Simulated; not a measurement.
## Energy ranking of IrPt2 structures

All numbers below come from DFT PBE, scalar-relativistic, plane waves, PAW. Settings: cutoff 420 eV, Γ-centred meshes spaced at most about 0.3 Å⁻¹, and about 0.25 Å⁻¹ or finer for metals (2π included), Gaussian smearing. Cells run with spin keep no moment; the others have no spin polarisation.

Formation energies are uncorrected and refer to the elements' standard structures at the same level.

These are static total energies at zero pressure. Larger cells and other orderings weren't all tried, so the list isn't exhaustive. The k mesh leaves some 4 meV/atom of noise in the energy of each metallic cell. These runs have no spin–orbit coupling, which can matter for Ir and Pt.

Invented guesses were relaxed alike, and ends that match in structure were merged. ΔE counts from the first row. Coordination counts all near atoms (those within 1.25 times the shortest distance at each site; a plus sign parts nearer from farther groups). The ends were matched against large subsets of the Crystallography Open Database and the Materials Project, so a missing match doesn't prove that a structure is unreported.

```csv
#,reached from,type and space group,atoms,Å³/atom,coordination,ΔE (meV/atom),gap on mesh (eV),in databases
1,a cell proposed by chemical analogy,P4/nmm (No. 129),6,15.3,"Ir 12, Pt 12",0,0.00,no match
2,a cell proposed by chemical analogy,P-3m1 (No. 164),6,15.3,"Ir 12, Pt 12",3,0.00,no match
3,a cell proposed by chemical analogy,P-3m1 (No. 164),3,15.3,"Ir 12, Pt 12",54,0.00,no match
4,a cell proposed by chemical analogy,I4/mmm (No. 139),3,15.3,"Ir 12, Pt 12",67,0.00,no match
5,a cell proposed by chemical analogy,Immm (No. 71),3,15.2,"Ir 12, Pt 12",81,0.00,no match
6,MoSi2 (C11b) type (I4/mmm),I4/mmm (No. 139),3,15.5,"Ir 10+4, Pt 10",132,0.00,no match
```

The first two are tied within the noise. The first: Space group P4/nmm (No. 129), tetragonal, a = 2.770 Å, c = 11.936 Å. Ir is surrounded by 8 Ir at 2.68–2.77 Å and 4 Pt at 2.78 Å; Pt on its first site is surrounded by 12 Pt at 2.77–2.84 Å; around Pt on its second site lie 8 Pt at 2.77–2.84 Å and 4 Ir at 2.78 Å. Its energy over the elements is +0.01 eV/atom. The formation energy is too near zero to say whether this cell lies below the elements. An observed structure of this formula, if there is one, may be missing.

```yaml
crystal:
  lattice:
    - [2.76989, 0.00000, 0.00000]
    - [0.00000, 2.76989, 0.00000]
    - [0.00000, 0.00000, 11.93630]
  atoms:
    - { symbol: Ir, position: [0.00000, 0.50000, 0.92332] }
    - { symbol: Ir, position: [0.50000, 0.00000, 0.07668] }
    - { symbol: Pt, position: [0.00000, 0.50000, 0.58570] }
    - { symbol: Pt, position: [0.50000, 0.00000, 0.41430] }
    - { symbol: Pt, position: [0.00000, 0.50000, 0.24194] }
    - { symbol: Pt, position: [0.50000, 0.00000, 0.75806] }
```

The second: Space group P-3m1 (No. 164), trigonal, a = 2.779 Å, c = 13.686 Å. Around Ir lie 9 Ir at 2.68–2.78 Å and 3 Pt at 2.77 Å; Pt on its first site is surrounded by 3 Ir at 2.77 Å and 9 Pt at 2.78–2.84 Å; around Pt on its second site lie 12 Pt at 2.78–2.84 Å. Counting all near atoms, the first and the second both have Ir 12, Pt 12. Cells relaxed within their symmetry can be saddle points.

```yaml
crystal:
  lattice:
    - [2.77936, 0.00000, 0.00000]
    - [-1.38968, 2.40699, 0.00000]
    - [0.00000, 0.00000, 13.68599]
  atoms:
    - { symbol: Ir, position: [0.33333, 0.66667, 0.92180] }
    - { symbol: Ir, position: [0.66667, 0.33333, 0.07820] }
    - { symbol: Pt, position: [0.00000, 0.00000, 0.24355] }
    - { symbol: Pt, position: [0.33333, 0.66667, 0.41442] }
    - { symbol: Pt, position: [0.66667, 0.33333, 0.58558] }
    - { symbol: Pt, position: [0.00000, 0.00000, 0.75645] }
```
